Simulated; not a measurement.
# Formation energy of BaAlGe

```
CELL_PARAMETERS angstrom
4.38431 0.00000 0.00000
-2.19216 3.79693 0.00000
0.00000 0.00000 5.17127
ATOMIC_POSITIONS crystal
Ba 0.00000 0.00000 0.00000
Al 0.66667 0.33333 0.50000
Ge 0.33333 0.66667 0.50000
```

The cell comes from a relaxation on PAW files under the same functional, begun from a database entry that needn't be the ground state.

Level of theory: DFT with PBE, scalar-relativistic, in the program; a Γ-centred 10×10×7 k mesh, Fermi–Dirac smearing of 0.05 eV, no spin polarisation. LAPW: all electrons, basis error target 0.5 meV/atom; PAW: frozen-core files, cutoff 420 eV.

The elements are taken as Al fcc, Ba bcc, Ge diamond, each relaxed on PAW files under the same functional and computed by the same method as the compound; zero-point and thermal terms are left out.

Spin–orbit coupling is left out, which matters for the heavy atoms.

Give the formation energy by each method, with the residual pressure at this cell and the LAPW gap.



```json
{"method": "LAPW", "ΔE(formation) (eV/atom)": "-0.482", "P at this cell (GPa)": "0.00", "gap (eV)": "0.00"}
{"method": "PAW", "ΔE(formation) (eV/atom)": "-0.481", "P at this cell (GPa)": "0.01", "gap (eV)": "–"}
```

Give the LAPW value for one formula unit in kJ/mol.

-0.482 eV/atom × 3 atoms × 96.485 kJ/(mol·eV) = -139.5 kJ/mol, at zero temperature and without zero-point motion.

Time and hardware: of two timed runs behind this (inputs of 3 atoms), the shorter took 10 s of wall time and the longer 69 s, on one thread of Intel Xeon Platinum 8581C (Emerald Rapids). Launch command: `dft run input.yaml --threads 1 --pin off --max-ram 3072MiB --backend cpu --events-out ev --progress --plain --runs-dir out`. The hosts were shared, and the program was a development build.
